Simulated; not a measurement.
Theory: DFT PBE, scalar-relativistic, plane waves, PAW. The final run on the 16-atom cell used 420 eV, a Γ-centred 6×6×4 mesh, 0.02 eV smearing and no spin polarisation.

Formation energies are uncorrected and count from the elements' standard states at the same level.

Task: Propose a candidate for a hexagonal wide-gap insulator that holds F and 2 more elements, with a gap near 3.9 eV, a formation energy near −2.37 eV/atom and about 19 Å³ per atom, in a cell of 16 atoms.

Result: NaSbF6, space group P-62c (No. 190). Na has 6 F at 2.34 Å; around Sb lie 6 F at 1.93 Å; F has 1 Sb at 1.93 Å and 1 Na at 2.34 Å.

```yaml
crystal:
  lattice:
    - [5.90884, 0.00000, 0.00000]
    - [-2.95442, 5.11721, 0.00000]
    - [0.00000, 0.00000, 10.26258]
  atoms:
    - { symbol: Na, position: [0.00000, 0.00000, 0.50000] }
    - { symbol: Na, position: [0.00000, 0.00000, 0.00000] }
    - { symbol: Sb, position: [0.66667, 0.33333, 0.25000] }
    - { symbol: Sb, position: [0.33333, 0.66667, 0.75000] }
    - { symbol: F, position: [0.82286, 0.62508, 0.36977] }
    - { symbol: F, position: [0.80222, 0.17714, 0.36977] }
    - { symbol: F, position: [0.37492, 0.19778, 0.36977] }
    - { symbol: F, position: [0.62508, 0.82286, 0.63023] }
    - { symbol: F, position: [0.17714, 0.80222, 0.63023] }
    - { symbol: F, position: [0.19778, 0.37492, 0.63023] }
    - { symbol: F, position: [0.82286, 0.62508, 0.13023] }
    - { symbol: F, position: [0.80222, 0.17714, 0.13023] }
    - { symbol: F, position: [0.37492, 0.19778, 0.13023] }
    - { symbol: F, position: [0.62508, 0.82286, 0.86977] }
    - { symbol: F, position: [0.17714, 0.80222, 0.86977] }
    - { symbol: F, position: [0.19778, 0.37492, 0.86977] }
```

- Volume per atom: 19.39 Å³
- Density: 2.77 g/cm³
- Formation energy: −2.372 eV/atom
- Gap on the 6×6×4 mesh of the 16-atom cell: 3.90 eV

The cell was found from a structure generator's guess, not taken from experiment. Other answers may fit too; this one was computed.

Spin–orbit coupling, which can matter for Sb, is left out. Kohn–Sham gaps at this level usually fall short of measured ones. The missing spin–orbit coupling can work the other way here. Symmetry constrained the relaxation, so the result can be a saddle point.

Wall times with 16 atoms in the input, where recorded: PBE single point, 6 s; PBE cell relaxation (2 runs), 33 to 96 s each. They ran on one thread of AMD EPYC 9R45 (Zen 5). Launch command: `dft run input.yaml --threads 1 --pin off --max-ram 2560MiB --backend cpu --events-out ev --progress --plain --runs-dir out`. The times give a sense of scale, and aren't a controlled comparison. The hosts were shared with other jobs. The program was a development build.
